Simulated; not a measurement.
This log comes from an electronic-structure code, run on an ordered 8-atom cell of ScB3N4 on the wurtzite lattice (Pm) (it has left that coordination). Cell and atoms come from a relaxation with r2SCAN.

The cell given to it:
```
B Sc N
1.0
     4.45605    0.00000   -0.03478
     0.00000    2.64528    0.00000
    -0.03694    0.00000    5.53458
B Sc N
3 1 4
Direct
  0.04375 0.00000 0.74057
  0.89791 0.50000 0.19552
  0.55519 0.50000 0.83849
  0.46644 0.00000 0.37763
  0.71549 0.00000 0.74154
  0.57963 0.50000 0.11875
  0.21640 0.50000 0.73433
  0.02520 0.00000 0.25316
```

Abridged output:
```
Functional definition: r2SCAN
Crystal: 8 atoms, lattice volume = 65.235 Å³
Basis set: ecut = 500 eV, 1647 PW (Γ)
Bands: 28, of which v1, the nominal top of the filled ones, is band 20 counted from 1 (19 counted from 0)
Symmetry: 2 space group operations
k-points: 100 of 192 (irreducible under 1 space group operation, time reversal used)
preconditioner: auto → none  [insulator: Δε(μ)=1.379 eV  ℏωp=26.0 eV]
SCF 1 converged in 11 iterations: F = -4158.132395 eV  dr2 = 3.96e-11
SCF 1 converged in 4 iterations: F = -4158.104297 eV  dr2 = 5.34e-8
SCF converged after 11 iterations
Free energy (F): -4158.132395 eV
Fermi energy:    10.188773 eV
--- Per-component energies (eV) ---
  E_band       = -110.253887
  E_kinetic    = 947.031750
  E_local      = -1640.110291
  E_nonlocal   = 294.782172
  E_hartree    = 536.258427
  E_xc         = -436.663106
  E_vxc        = -609.835849
  E_paw        = -1721.130730
  E_vpaw       = -210.276201
  E_vtau       = 35.637456
  E_ewald      = -2137.888617
  E_core_change = -0.412076
--- Band table (eV; the first three rows and the last of 100) ---
  k-point 0: bands = […, 6.9026, 7.8386, 8.0837, 8.4436, 9.2209, 10.0912, 11.3752, 15.0312, 15.0759, 15.2936, …]
  k-point 1: bands = […, 6.7070, 7.7195, 8.0917, 8.5196, 9.0926, 10.1397, 11.4286, 14.6787, 15.0894, 15.3392, …]
  k-point 2: bands = […, 6.4237, 7.7660, 8.0991, 8.6391, 8.9464, 10.1888, 11.4522, 14.7668, 14.8907, 15.1036, …]
  k-point 99: bands = […, 5.4734, 6.9751, 7.2839, 8.0901, 8.3499, 8.7624, 11.3496, 13.5555, 14.7976, 14.8135, …]
--- Dielectric response (ions clamped): 3 representative field directions + reference, inside a basis on a mesh of 240 k-points ---
  ε∞ (high-frequency dielectric tensor):
        5.816416     0.000000    -0.164808
        0.000000     6.977975     0.000000
       -0.164808     0.000000     6.259667
  Born effective charges Z* (e; rows j = field, columns β = displacement):
    site 0:
         2.70488    0.00000   -0.07109
         0.00000    2.69509    0.00000
        -0.30309    0.00000    1.46002
    site 1:
         1.96423    0.00000    0.54936
         0.00000    3.80815    0.00000
         0.26520    0.00000    0.67038
    site 2:
         2.05348    0.00000    0.17368
         0.00000    2.21775    0.00000
         0.19659    0.00000    3.18152
    site 3:
         3.76047    0.00000   -0.21058
         0.00000    4.08765    0.00000
        -0.18164    0.00000    3.50384
    site 4:
        -2.73288    0.00000   -0.24451
         0.00000   -2.31449    0.00000
         0.15184    0.00000   -2.34471
    site 5:
        -2.32991    0.00000   -0.00381
         0.00000   -3.39566    0.00000
         0.09135    0.00000   -3.03322
    site 6:
        -2.57546    0.00000    0.23394
         0.00000   -3.04671    0.00000
         0.13696    0.00000   -1.97775
    site 7:
        -2.84480    0.00000   -0.42699
         0.00000   -4.05178    0.00000
        -0.35721    0.00000   -1.46008
  ε∞ is read to err by 2.2e-2, Z* by 2.6e-2 e
```

Q: What input produced it? Give the YAML.

A:
```yaml
crystal:
  # lattice and atoms as above
kpoints:
  mp_grid: { grid: [6, 8, 4] }
hamiltonian:
  xc: r2scan
scf:
  occupations: { method: fixed }
dielectric: {}
```
The term E_vtau belongs to a meta-GGA, which reads the kinetic-energy density. A response with clamped ions alone is the dielectric block. This is the file that was run, less any keys that only write grids; thresholds and some counts can't be read off the log exactly.

Command: `dft run input.yaml --threads 4 --pin off --max-ram 6451MiB --backend cpu --events-out ev --progress --plain --runs-dir out`. It took 77 s on 4 threads of Intel(R) Xeon(R) Platinum 8488C (Sapphire Rapids), on a shared host, load about 0.4 per core; peak host memory 1.7 GiB.

No spin polarisation. The prototype was imposed, so other structures may be more stable.
